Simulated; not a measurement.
The elements of this relaxed trial crystal are hidden behind letters.

```
lattice vectors (Å)
   2.5094   -4.4113    0.0000
   2.5094    4.4113    0.0000
   0.0000    0.0000    8.6393
fractional positions
X 0.5000 0.5000 0.5000
X 0.0000 0.5000 0.2509
X 0.5000 0.0000 0.7491
Z 0.5000 0.5000 0.8328
Z 0.0000 0.0000 0.3323
Z 0.0000 0.5000 0.9116
Z 0.5000 0.0000 0.4158
Z 0.0000 0.5000 0.5842
Z 0.5000 0.0000 0.0884
Z 0.5000 0.5000 0.1672
Z 0.0000 0.0000 0.6677
Q 0.0000 0.0000 0.0000
```

Theory: DFT PBE, scalar-relativistic, plane waves, PAW. The final run on the 12-atom cell used 420 eV, a Γ-centred 10×10×6 mesh, 0.10 eV smearing and no spin polarisation.

```
Space group                                 : C222 (No. 21)
Conventional cell                           : a = 5.019 Å, b = 8.823 Å, c = 8.639 Å
Volume per atom                             : 15.94 Å³
Density                                     : 7.12 g/cm³
Energy over the elements                    : −0.34 eV/atom
Gap on the 10×10×6 mesh of the 12-atom cell : 0 eV (a metal)
```

Energies are uncorrected and count from the elements' standard states at the same level.

Task: X is a d-block element of period 4, Z is a p-block element of period 4 and Q is a d-block element of period 5. Which elements are they?

Result: X = Ti, Z = Ge, Q = Mo, so the formula is Ti3Ge8Mo. Density times volume gives a mean mass of 7.12 × 15.94/1.6605 = 68.3 u per atom, and this set has 68.4 u. Ti on a site of symmetry 222 has 4 Ge at 2.64 Å, 6 Ge at 2.88–2.90 Å and 4 Ti at 3.33 Å; Ge on its first site has 2 Ge at 2.63 Å, 2 Ti at 2.64 Å, 1 Ti at 2.88 Å, 3 Ge at 2.89 Å, 2 Mo at 2.90 Å and 4 Ge at 3.32–3.36 Å; Mo has 4 Ge at 2.65 Å, 6 Ge at 2.87–2.90 Å and 4 Ti at 3.34 Å; 4 more sites not described. Other sets within the hints have nearly the same mass, so mass alone doesn't settle it; this one was computed.

A structure relaxed within its symmetry needn't be a true minimum.

Wall-clock times with 12 atoms in the input, where recorded: PBE single point (2 runs), 6.3 to 27 s each; PBE cell relaxation (2 runs), 52 s to 5.9 min each. They ran on 4 threads of Intel Xeon at 2.7 GHz. Launch command: `dft run input.yaml --threads 4 --pin off --max-ram 8192MiB --backend cpu --events-out ev --progress --plain --runs-dir out`. This isn't a like-for-like benchmark. The hosts were shared with other jobs. The program was a development build.
